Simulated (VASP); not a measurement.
The system is AlGaP2.

```xyz
4
Lattice="1.9325 1.1158 6.4458 -1.9325 1.1158 6.4458 0.0000 -2.2315 6.4458" Properties=species:S:1:pos:R:3 pbc="T T T"
Al    1.9325    1.1158    6.4407
Ga    0.0000    0.0000    9.6584
P     0.0000    0.0000    7.2590
P     0.0000    0.0000   16.9279
```

The cell was built by a generator and needn't be a form met in nature.

The cell isn't the ideal one: uniaxial_z strain +2.1%.

Base run:

```yaml
Program: VASP 6.6.1
Functional: r2SCAN
Potentials_or_basis: VASP PAW PBE potentials, release 64 (Al, Ga_d, P)
Cutoff: 520 eV
k_mesh: 8 × 8 × 8
Occupations: gaussian, width 0.01 eV
Spin: no spin polarisation
```

Its results: band gap on the k mesh 1.79 eV, indirect (least direct gap 2.24 eV); pressure -1.9 GPa; largest force 0.023 eV/Å.

Question: The run is repeated on the same cell with these changes: functional from r2SCAN to PBE; occupations from gaussian, width 0.01 eV to fermi-dirac, width 0.02 eV. What comes out?

Answer: Band gap on the k mesh 1.49 eV, indirect (least direct gap 1.79 eV); pressure 0.1 GPa; largest force 0.077 eV/Å.

Caveats: the PAW data sets were made with another functional, which shifts forces and pressure a little (some runs).

A k mesh can miss the band edges.

Wall time of the runs with 4 atoms in the input: PBE single point, 3.9 min; r2SCAN single point, 17 min. They ran on one MPI rank of AMD EPYC 9R45 (Zen 5). Launch command: `mpirun -np 1 vasp_std > vasp.out`. This isn't a like-for-like benchmark. The hosts were shared, so the times are rough.
